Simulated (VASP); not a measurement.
Te2Pt, 3 atoms in the cell. It takes space group R3m (No. 160, trigonal). The conventional cell has a = 3.878 Å, b = 3.878 Å, c = 18.055 Å, α = 90.00°, β = 90.00°, γ = 120.00°. Around Pt (site symmetry 3m) lie 6 Te at 2.71 to 2.73 Å. Te (site symmetry 3m) is surrounded by 3 Pt at 2.73 Å and 1 Te at 3.09 Å. Around Te (site symmetry 3m) lie 3 Pt at 2.71 Å and 1 Te at 3.09 Å. The cell was built by a generator and needn't be a form met in nature.

```yaml
Program: VASP 6.6.1
Task: single point
Functional: PBE
Potentials_or_basis: VASP PAW PBE potentials, release 64 (Pt, Te)
Cutoff: 520 eV
k_mesh: 6 × 6 × 6
Occupations: fermi-dirac, width 0.02 eV
Spin: no spin polarisation
Dipole_correction: no
Further_INCAR_settings: ALGO = Normal; EDIFF = 1e-06; NBANDS = 18
```

Potentials or basis: VASP PAW PBE potentials, release 64 (Pt, Te).

Command:

```console
$ cat potpaw_PBE.64/Pt/POTCAR potpaw_PBE.64/Te/POTCAR > POTCAR
$ mpirun -np 1 vasp_std > vasp.out
```

Hardware: 1 thread of Intel(R) Xeon(R) 6975P-C (Granite Rapids) (shared host).

**Question.** Estimate the wall time of this run.

**Answer.** It took 42 s on 1 thread of Intel(R) Xeon(R) 6975P-C (Granite Rapids) (shared host), peak memory 0.32 GiB. Counts: scf iterations 14, k points 32.
